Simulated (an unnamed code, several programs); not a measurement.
CaO, NiAs type, relaxed with r2SCAN in the unnamed code (plane waves, PAW): space group P6_3/mmc (No. 194), hexagonal; a = 3.320 Å, c = 5.814 Å in the conventional setting, 13.87 Å³ an atom. Around Ca lie 6 O at 2.41 Å; around O lie 6 Ca at 2.41 Å. The cell was then scaled with its shape and fractional coordinates held, which makes it stiffer than a relaxed compression. Note: simulated data, non-magnetic, for a generated structure that need not be the stable one.

```tsv
V (Å³/atom)	E (meV/atom)
13.042	19.67
13.459	4.66
13.875	0.00
14.707	15.84
```

Q: Pass a cubic E = c₀ + c₁u + c₂u² + c₃u³, with u = V − 13.771 Å³, through these points.

A: c₀ = 0.28, c₁ = -5.407, c₂ = 26.650, c₃ = -3.3230 (meV and Å³).

Q: Where is the minimum, and what bulk modulus follows?

A: dE/du = 0 at u = +0.103, so V₀ = 13.87 Å³. B = V₀ d²E/dV² = 13.87 × (2c₂ + 6c₃u) = 13.87 × 51.238 = 711 meV/Å³, and 1 meV/Å³ is 0.16022 GPa: 114 GPa. A third-order Birch-Murnaghan fit to all five points gives 13.88 Å³ and 113 GPa.

Q: Predict the energy and the pressure at the withheld volume, 14.291 Å³.

A: With u = +0.520: E ≈ 4.21 meV and P = −dE/dV ≈ -3.14 GPa. The run gives 4.16 meV and, from its stress, -3.13 GPa.

Time and hardware: 5 of the runs behind this (r2SCAN single point; inputs of 4 atoms) needed 2.5 to 3 s of wall time each (median 2.6 s), on 2 threads of Arm Neoverse V2. Launch command: `dft run input.yaml --threads 2 --pin off --max-ram 2764MiB --backend cpu --events-out ev --progress --plain --runs-dir out`. The hosts were shared with other jobs. The unnamed code was a development build.
